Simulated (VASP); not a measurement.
# GaSb (F-43m) in VASP: a series of runs, part 2 of 2

VASP 6.6.1.

### 3 Single point, PBEsol (28.51 Å³/atom)

This run uses another cell than the first one, of 28.51 Å³/atom.

Input file INCAR:

```
SYSTEM = GaSb
ALGO     = Normal         ! electronic algorithm
EDIFF    = 1E-6           ! SCF threshold, eV
ENCUT    = 500            ! plane-wave cutoff, eV
GGA      = PS             ! functional
GGA_COMPAT= .FALSE.      
ISIF     = 2              ! what is computed and relaxed
ISMEAR   = 0              ! smearing method
LASPH    = .TRUE.         ! aspherical terms in the spheres
LCHARG   = .FALSE.        ! write CHGCAR
LREAL    = .FALSE.        ! projectors in reciprocal space
LWAVE    = .FALSE.        ! write WAVECAR
NBANDS   = 16             ! bands
NELM     = 120            ! most SCF steps
PREC     = Accurate       ! precision mode
SIGMA    = 0.05           ! smearing width, eV
```

Input file KPOINTS:

```
k-points
0
G
  6 6 6
  0 0 0
```

Input file POSCAR:

```
GaSb
1.0
    0.0000000000      3.0549164388      3.0549164388
    3.0549164388      0.0000000000      3.0549164388
    3.0549164388      3.0549164388      0.0000000000
Ga Sb
1 1
Direct
    0.0000000000      0.0000000000      0.0000000000
    0.7500000000      0.7500000000      0.7500000000
```

Potentials or basis: VASP PAW PBE potentials, release 64 (Ga_d, Sb).

Launch:

```bash
cat potpaw_PBE.64/Ga_d/POTCAR potpaw_PBE.64/Sb/POTCAR > POTCAR
mpirun -np 1 vasp_std > vasp.out
```

Wall time 16 s (1 thread of Intel Xeon 8481C, shared host); peak memory 0.17 GiB.

It converged, with:

* Free energy: -8.1219 eV
* Pressure: 0.2 GPa
* Band gap on the k mesh: 0.02 eV

Levels at points of the mesh, in eV from the valence-band top:
```tsv
k point	band 7	band 8	band 9	band 10	band 11	band 12
(0.00, 0.00, 0.00)	0.00	0.00	0.00	0.02	2.75	2.75
(0.50, 0.00, 0.00)	-6.42	-1.17	-1.17	0.35	3.71	3.71
(0.50, 0.50, 0.00)	-6.85	-2.60	-2.60	0.83	1.15	8.69
```

Caveat: semilocal functionals underestimate gaps, and a narrow one can read as zero; the PAW data sets were made with another functional, which shifts forces and pressure a little; spin-orbit coupling is left out, which moves the levels of the heavy elements.

### 4 Single point, PBE+D3(BJ) (27.69 Å³/atom)

This run uses another cell than the first one, of 27.69 Å³/atom.

Input file INCAR:

```
PREC = Accurate
ENCUT = 500
EDIFF = 1E-6
ISMEAR = 0
SIGMA = 0.05
LREAL = False
LASPH = True
NELM = 120
ALGO = Normal
ISIF = 2
LWAVE = False
LCHARG = False
GGA = PE
IVDW = 12
NBANDS = 16
GGA_COMPAT = False
```

Input file KPOINTS:

```
regular mesh
0
Gamma
  6 6 6
```

Input file POSCAR:

```
GaSb
1.0
    0.0000000000      3.0251880137      3.0251880137
    3.0251880137      0.0000000000      3.0251880137
    3.0251880137      3.0251880137      0.0000000000
Ga Sb
1 1
Direct
    0.0000000000      0.0000000000      0.0000000000
    0.7500000000      0.7500000000      0.7500000000
```

Launch:

```bash
cat potpaw_PBE.64/Ga_d/POTCAR potpaw_PBE.64/Sb/POTCAR > POTCAR
mpirun -np 1 vasp_std > vasp.out
```

Wall time 11 s (1 thread of Intel Xeon 8481C, shared host); peak memory 0.19 GiB.

The run converged. Its results:

- Free energy: -7.9716 eV
- Pressure: 2.2 GPa
- Band gap on the k mesh: 0.28 eV
- Dispersion energy per atom: -0.345 eV

Levels at points of the mesh, in eV from the valence-band top:
```tsv
k point	band 6	band 7	band 8	band 9	band 10	band 11	band 12	band 13
(0.00, 0.00, 0.00)	-11.71	0.00	0.00	0.00	0.28	2.76	2.76	2.76
(0.50, 0.00, 0.00)	-10.00	-6.54	-1.21	-1.21	0.47	3.74	3.74	6.44
(0.50, 0.50, 0.00)	-9.12	-6.97	-2.70	-2.70	0.86	1.18	8.90	8.90
```

Caveat: semilocal functionals underestimate gaps, and a narrow one can read as zero; spin-orbit coupling is left out, which moves the levels of the heavy elements. A k mesh can miss the band edges.

### 5 Single point, PBEsol (29.72 Å³/atom)

This run uses another cell than the first one, of 29.72 Å³/atom.

Input file INCAR:

```
PREC = Accurate ; ENCUT = 500
EDIFF = 1E-6 ; ISMEAR = 0
SIGMA = 0.05 ; LREAL = False
LASPH = True ; NELM = 120
ALGO = Normal ; ISIF = 2
LWAVE = False ; LCHARG = True
GGA = PS ; LELF = True
LVHAR = True ; NBANDS = 16
GGA_COMPAT = False
```

KPOINTS is that of step 4.

Input file POSCAR:

```
GaSb
1.0
    0.0000000000      3.0975712102      3.0975712102
    3.0975712102      0.0000000000      3.0975712102
    3.0975712102      3.0975712102      0.0000000000
Ga Sb
1 1
Direct
    0.0000000000      0.0000000000      0.0000000000
    0.7500000000      0.7500000000      0.7500000000
```

Potentials or basis: VASP PAW PBE potentials, release 64 (Ga_d, Sb).

Launch:

```bash
cat potpaw_PBE.64/Ga_d/POTCAR potpaw_PBE.64/Sb/POTCAR > POTCAR
mpirun -np 1 vasp_std > vasp.out
```

OUTCAR:

```text
PREC = Accurate
   ENCUT = 500
   EDIFF = 1E-6
   ISMEAR = 0
   LREAL = False
   LASPH = True
   NELM = 120
   ISIF = 2
   GGA = PS

 ion  position               nearest neighbor table
   1  0.000  0.000  0.000-   2 2.68   2 2.68   2 2.68   2 2.68
   2  0.750  0.750  0.750-   1 2.68   1 2.68   1 2.68   1 2.68

  LATTYP: Found a face centered cubic cell.
 ALAT       =     6.1951424204

  Lattice vectors:

 A1 = (   0.0000000000,   3.0975712102,   3.0975712102)
[... 478 lines left out ...]

------------------------ aborting loop because EDIFF is reached ----------------------------------------

  FORCE on cell =-STRESS in cart. coord.  units (eV):
  Direction    XX          YY          ZZ          XY          YZ          ZX
  --------------------------------------------------------------------------------------
  -------------------------------------------------------------------------------------
  Total       -0.6458712     -0.6458712     -0.6458712     -0.0000000      0.0000000     -0.0000000
  in kB      -17.4085500    -17.4085500    -17.4085500     -0.0000000      0.0000000     -0.0000000
  external PRESSURE =     -17.4085500 kB  Pullay stress =       0.0000000 kB

 VOLUME and BASIS-vectors are now :
 -----------------------------------------------------------------------------
  energy-cutoff  :      500.00
  volume of cell :       59.44
      direct lattice vectors                 reciprocal lattice vectors
     0.000000000  3.097571210  3.097571210    -0.161416790  0.161416790  0.161416790
     3.097571210  0.000000000  3.097571210     0.161416790 -0.161416790  0.161416790
     3.097571210  3.097571210  0.000000000     0.161416790  0.161416790 -0.161416790

 POSITION                                       TOTAL-FORCE (eV/Angst)
 -----------------------------------------------------------------------------------
      0.00000      0.00000      0.00000        -0.000000     -0.000000     -0.000000
      4.64636      4.64636      4.64636         0.000000      0.000000      0.000000
 -----------------------------------------------------------------------------------
    total drift:                               -0.000001     -0.000001     -0.000001

  FREE ENERGIE OF THE ION-ELECTRON SYSTEM (eV)
  ---------------------------------------------------
  free  energy   TOTEN  =        -8.1100055567 eV

  energy  without entropy=       -8.1096484680  energy(sigma->0) =       -8.10982701
```

Run time: 11 s. Hardware: 1 thread of Intel Xeon 8481C, shared host; peak memory 0.18 GiB.

Results:

| Item | Value |
| --- | --- |
| Free energy | -8.1100 eV |
| Pressure | -1.7 GPa |
| Band gap on the k mesh | zero (filled and empty bands touch) |

Caveat: semilocal functionals underestimate gaps, and a narrow one can read as zero; the PAW data sets were made with another functional, which shifts forces and pressure a little; spin-orbit coupling is left out, which moves the levels of the heavy elements.

### 6 Overview

```csv
level,cell,gap on the mesh (eV),pressure (GPa)
PBEsol,"a = 4.295 Å, angles 60.0°, 2 atoms",0.14,1.1
PBEsol,"a = 4.320 Å, angles 60.0°, 2 atoms",0.02,0.2
PBE+D3(BJ),"a = 4.278 Å, angles 60.0°, 2 atoms",0.28,2.2
PBEsol,"a = 4.381 Å, angles 60.0°, 2 atoms",none,-1.7
```

Alike in all rows: task single point; potentials or basis VASP PAW PBE potentials, release 64 (Ga_d, Sb); no spin polarisation; k mesh 6 × 6 × 6; cutoff (eV) 500; smearing gaussian 0.05 eV.

Caveats: semilocal functionals underestimate gaps, and a narrow one can read as zero; spin-orbit coupling is left out, which moves the levels of the heavy elements; the PAW data sets were made with another functional, which shifts forces and pressure a little (at least some runs).

Total energies depend on the potentials used, so only differences within one code and one set of settings carry meaning.

### 7 Against experiment

Step 3. Measured gap of GaSb: 0.811 eV (direct; 4.2 K; a printed reference work, data compilation). This calculation gives 0.02 eV (-0.79 eV). Spin-orbit coupling on Ga, Sb is left out. The value is that of PBEsol on a finite k mesh, which can miss the band edges, without temperature or zero-point motion. Semilocal functionals fall short of measured gaps as a rule.
